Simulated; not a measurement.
CuCl in the zincblende structure, relaxed with r2SCAN. Space group F-43m (No. 216), cubic; conventional cell a = 5.358 Å, 19.22 Å³ an atom. Cu has 4 Cl at 2.32 Å; Cl has 4 Cu at 2.32 Å.

The axes x, y and z are those of this cell:
```
Cu Cl
1.0
     0.00000    2.67876    2.67876
     2.67876    0.00000    2.67876
     2.67876    2.67876    0.00000
Cu Cl
1 1
Direct
  0.00000 0.00000 0.00000
  0.25000 0.25000 0.25000
```

Unstrained: The PBE gap is direct at Γ: 0.596 eV. With r2SCAN the gap is 0.970 eV and direct, at Γ. HSE06 gives a direct gap of 2.409 eV at Γ. Meshes: PBE 8×8×8, r2SCAN 8×8×8, HSE06 6×6×6. Strains are changes of length per length, and xy shears are angles. After each strain the atoms were relaxed again with r2SCAN within the symmetry that the strain leaves, so tilts or polar shifts that break it weren't tested; points keep the names that they have in the unstrained zone. Spin-unpolarised throughout; all numbers are computed.

Question: Estimate what uniaxial -1.95 % along z, other directions held does to the gap.

Answer: PBE: the gap goes from 0.596 to 0.619 eV (+0.023 eV); with r2SCAN the top three valence levels at Γ, degenerate before, become 1+2 from the top over 27 meV. r2SCAN: the gap goes from 0.970 to 0.997 eV (+0.027 eV). HSE06: the gap goes from 2.409 to 2.417 eV (+0.008 eV). The r2SCAN energy rises by 1.5 meV an atom.

Question: One strain changed the r2SCAN stress by xx -1.58, yy -1.58, zz -1.58, xy +0.78, xz +0.78, yz +0.78 GPa (compression positive) and the gap by -0.097 eV (PBE), -0.103 eV (r2SCAN), -0.085 eV (HSE06). Which kind of strain was it, and roughly how large?

Answer: Epitaxial +3.16 % in the plane normal to [111], free normal strain -3.60 %. The pattern of the stress gives the kind; the size needs the stiffness, so it is an estimate.

Question: Apply xy shear, engineering strain (angle) +3.27 %. How far does the gap move, against the unstrained cell?

Answer: PBE: the gap goes from 0.596 to 0.569 eV (-0.027 eV); with r2SCAN the top three valence levels at Γ, degenerate before, become 1+1+1 from the top over 70 meV. r2SCAN: the gap goes from 0.970 to 0.941 eV (-0.029 eV). HSE06: the gap goes from 2.409 to 2.378 eV (-0.031 eV). The r2SCAN energy rises by 0.9 meV an atom.

The meshes of the hybrids are coarse, so their gaps aren't converged to the digits shown.

The splittings at Γ are without spin-orbit coupling, which regroups them where it is of like size or larger.

Wall-clock times with 2 atoms in the input: PBE single point (3 runs), 1.1 to 1.8 s each on 4 threads; PBE band structure, 3.1 s on 2 threads; r2SCAN single point (4 runs), 2.4 to 4.2 s each on 2 to 4 threads; PBE relaxation, 6.2 s on 2 threads; r2SCAN relaxation, 12 s on 2 threads; HSE06 single point (4 runs), 21 to 44 s each on 2 to 4 threads. They ran on Arm Neoverse V1 (where recorded). Launch command of the longest: `dft run input.yaml --threads 2 --pin off --max-ram 2211MiB --backend cpu --events-out ev --progress --plain --runs-dir out`. Each time covers all that its run computed. Some hosts were shared, and the program was a development build.
